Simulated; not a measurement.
**Is this FeSb result the lowest state?**

FeSb is taken as a test cell of our own (not relaxed), 8 atoms in the cell.

All numbers below come from DFT, PBE, JTH PAW, plane waves, scalar-relativistic in a development build ahead of 0.2.0.

```yaml
crystal:
  lattice:
    - [5.435598, 0.0, 0.0]
    - [0.0, 5.405984, 0.0]
    - [0.0, 0.0, 5.4149]
  atoms:
    - { symbol: Fe, position: [-0.00203343, 0.00343624, -0.00305228], spin: 2.0 }
    - { symbol: Fe, position: [-0.00234535, 0.50359046, 0.49625178], spin: -2.0 }
    - { symbol: Fe, position: [0.4960914, 0.00300792, 0.49877539], spin: 2.0 }
    - { symbol: Fe, position: [0.50364112, 0.50109106, 0.00189955], spin: -2.0 }
    - { symbol: Sb, position: [0.4969497, 0.49694956, 0.49665787] }
    - { symbol: Sb, position: [0.50185792, -0.00142068, 0.00050282] }
    - { symbol: Sb, position: [-0.00381631, 0.49840586, 0.00166438] }
    - { symbol: Sb, position: [0.00167199, -0.00168395, 0.50396179] }
hamiltonian:
  xc: pbe
  pseudopotentials: { kind: paw, source: jth }
kpoints:
  mp_grid: { grid: [1, 1, 1], shift: [0, 0, 0] }
magnetization:
  spin_polarized: true
scf:
  occupations: { method: fermi_dirac }
```

Settings in force: cutoff 1950 eV, smearing width 0.1 eV; default search for lower states.

The run converged after 48 iterations in all: antiferromagnetic, site moments Fe1 3.23, Fe2 -3.23, Fe3 3.23, Fe4 -3.23 μB, total -0.01 μB per cell.

One k-point is far from converged for this cell: the case tests the SCF and predicts nothing for the material.

Site moments are taken inside atomic spheres and don't add up to the total.

Task: The run converged. Is this the lowest state of the cell, and if not, what lies lower and how is it reached?

Result: No. A state 93.2 meV/atom (0.746 eV per cell) lower exists in this cell: ferromagnetic, site moments Fe1 -3.36, Fe2 -3.37, Fe3 -3.36, Fe4 -3.37 μB, total -13.94 μB per cell. It was reached from: full search for lower states [Fe1 4.00, Fe2 -4.00, Fe3 4.00, Fe4 -4.00 μB]; standard search for lower states [Fe1 4.00, Fe2 -4.00, Fe3 4.00, Fe4 -4.00 μB]. States within about 5 meV/atom are too close for this mesh, smearing and search to settle their order. “Lowest” means lowest among the runs made in this cell. Sign patterns typed on Fe1 Fe2 Fe3 Fe4: +-+-; other orders that fit weren't typed. No run without spin polarisation was made.

Cost: 3 timed runs behind this (PBE single point; inputs of 8 atoms) took 2.8 to 9.9 min of wall time each, on 2 threads (processor not recorded).
